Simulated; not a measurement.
# Mo2SeS3: levels at named points

One table from this session's results is given with a row withheld; the runs are named, their logs left out.

Method: DFT PBE+D3(BJ), scalar-relativistic, plane waves, PAW.

That is the level of the relaxation; later steps name their own.

## The structure to begin with

It takes space group Pmn2_1 (No. 31, orthorhombic). The conventional cell has a = 3.201 Å, b = 5.545 Å, c = 12.449 Å, α = 90.00°, β = 90.00°, γ = 90.00°. Around Mo (site symmetry m) lie 2 Se at 2.43 Å and 4 S at 2.43 Å. Mo (site symmetry m) has 5 S at 2.43 Å and 1 Se at 2.43 Å as nearest neighbours. Se (site symmetry m) has 3 Mo at 2.43 Å as nearest neighbours. S (site symmetry m) is surrounded by 3 Mo at 2.43 Å.

Coordinates:

```
CELL_PARAMETERS angstrom
6.40234 0.00000 0.00000
-1.60058 2.77229 0.00000
0.00000 0.00000 12.44910
ATOMIC_POSITIONS crystal
Mo 0.16667 0.66667 0.25000
Mo 0.66667 0.66667 0.25000
Mo 0.33333 0.33333 0.75000
Mo 0.83333 0.33333 0.75000
Se 0.16667 0.66667 0.62300
S 0.66667 0.66667 0.62300
Se 0.33333 0.33333 0.12300
S 0.83333 0.33333 0.12300
S 0.16667 0.66667 0.87700
S 0.66667 0.66667 0.87700
S 0.33333 0.33333 0.37700
S 0.83333 0.33333 0.37700
```

The first run:

(A quick probe on a coarse mesh, which set the mesh and smearing, is not shown.)

input.yaml

```yaml
crystal:
  lattice:
    - [6.40233791, 0.0, 0.0]
    - [-1.60058448, 2.77229364, 0.0]
    - [0.0, 0.0, 12.44910261]
  atoms:
    - { symbol: Mo, position: [0.16666667, 0.66666667, 0.25] }
    - { symbol: Mo, position: [0.66666667, 0.66666667, 0.25] }
    - { symbol: Mo, position: [0.33333333, 0.33333333, 0.75] }
    - { symbol: Mo, position: [0.83333333, 0.33333333, 0.75] }
    - { symbol: Se, position: [0.16666667, 0.66666667, 0.623] }
    - { symbol: S, position: [0.66666667, 0.66666667, 0.623] }
    - { symbol: Se, position: [0.33333333, 0.33333333, 0.123] }
    - { symbol: S, position: [0.83333333, 0.33333333, 0.123] }
    - { symbol: S, position: [0.16666667, 0.66666667, 0.877] }
    - { symbol: S, position: [0.66666667, 0.66666667, 0.877] }
    - { symbol: S, position: [0.33333333, 0.33333333, 0.377] }
    - { symbol: S, position: [0.83333333, 0.33333333, 0.377] }
basis:
  ecutwfc: 420
kpoints:
  mp_grid: { grid: [8, 8, 2] }
hamiltonian:
  xc: pbe
  dispersion: d3bj
scf:
  occupations: { method: gaussian, width: 0.1 }
output:
  forces: true
  stress: true
  eigenvalues: true
relax:
  adjacent_minimum: "off"
  f_tol: 0.05
  max_steps: 80
  cell: { stress_tol: 0.5 }
```

The run is started by

```sh
> dft run input.yaml --threads 4 --pin off --max-ram 10240MiB --backend cpu --events-out ev --progress --plain --runs-dir out
```

Steps of the session up to this table: Rough relaxation on the coarse mesh; The relaxation; Band edges over the whole zone; The run at PBE+D3(BJ); The run at PBE+D3(BJ) on the hybrid's mesh; Levels with HSE06; The run at PBE+D3(BJ), spin-orbit coupling; The run at r2SCAN.

One table of the session follows, with a row left open; its other results are not shown here.

```
                          level  gap (eV)  least direct gap (eV)
                     PBE+D3(BJ)      0.73                   1.30
PBE+D3(BJ) on the hybrid's mesh      0.73                   1.30
                          HSE06      1.25                   1.83
PBE+D3(BJ), spin-orbit coupling         ?                      ?
                         r2SCAN      0.83                   1.45
```

**Question.** Estimate the row for PBE+D3(BJ), spin-orbit coupling.

**Answer.** gap (eV): 0.72; least direct gap (eV): 1.27. In the column «gap (eV)» it is the lowest.

Gaps are by band count over the mesh and the named points; a gap of 0 means that the bands overlap or touch.

Time and hardware: 9 timed runs behind this (inputs of 12 atoms) took 6.5 s to 7.5 min of wall time each (median 1.8 min), on 4 threads of Arm Neoverse V2. For example: PBE+D3(BJ) single point, 9.8 s; PBE+D3(BJ) cell relaxation (2 runs), 96 s to 3.5 min each. The times give a sense of scale, and aren't a controlled comparison. The hosts were shared with other jobs. The program was a development build.
